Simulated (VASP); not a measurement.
NaCr:

```xyz
2
Lattice="3.2638 0.0000 0.0000 0.0000 3.2638 0.0000 0.0000 0.0000 3.2638" Properties=species:S:1:pos:R:3 pbc="T T T"
Na    1.6319    1.6319    1.6319
Cr    0.0000    0.0000    0.0000
```

The cell was built by a generator and needn't be a form met in nature.

- Program: VASP 6.6.1
- Task: relaxation of cell and atoms
- Functional: r2SCAN
- Potentials or basis: VASP PAW PBE potentials, release 64 (Na_pv, Cr_pv)
- Cutoff: 600 eV
- k mesh: 8 × 8 × 8
- Occupations: methfessel-paxton, width 0.1 eV
- Spin: collinear spin, ferromagnetic start
- Starting moments: [0.0, 3.0] μB

At the start: pressure 16.1 GPa; volume 17.38 Å³/atom.

How do energy, volume and symmetry change on relaxing?

Over 5 steps the energy falls by 296.0 meV/atom and the volume is 25.37 Å³/atom (+45.9 %); space group Pm-3m (No. 221, to 0.05 Å); moment 5.11 μB per cell.

Step by step:
| step | energy change (eV) | largest force (eV/Å) | pressure (GPa) | volume (Å³) |
| --- | --- | --- | --- | --- |
| 1 | 0.0000 | 0.0000 | 16.07 | 34.77 |
| 2 | -0.5215 | 0.0000 | 4.13 | 44.30 |
| 3 | -0.5905 | 0.0000 | 0.46 | 49.52 |
| 4 | -0.5919 | 0.0000 | 0.16 | 50.29 |
| 5 | -0.5920 | 0.0000 | 0.00 | 50.74 |

Final structure:
```
Na Cr
1.0
     3.70201    0.00000    0.00000
     0.00000    3.70201    0.00000
     0.00000    0.00000    3.70201
Na Cr
1 1
Direct
  0.50000 0.50000 0.50000
  0.00000 0.00000 0.00000
```

Caveat: the volume moved by over 15 % at a fixed basis, so the end points are rough; the PAW data sets were made with another functional, which shifts forces and pressure a little.

Timing: the r2SCAN cell relaxation behind this (2 atoms in its input) took 16 min of wall time on one MPI rank of Intel Xeon Platinum 8259CL (Skylake/Cascade Lake). Command: `mpirun -np 1 vasp_std > vasp.out`. The host was shared, so the time is rough.
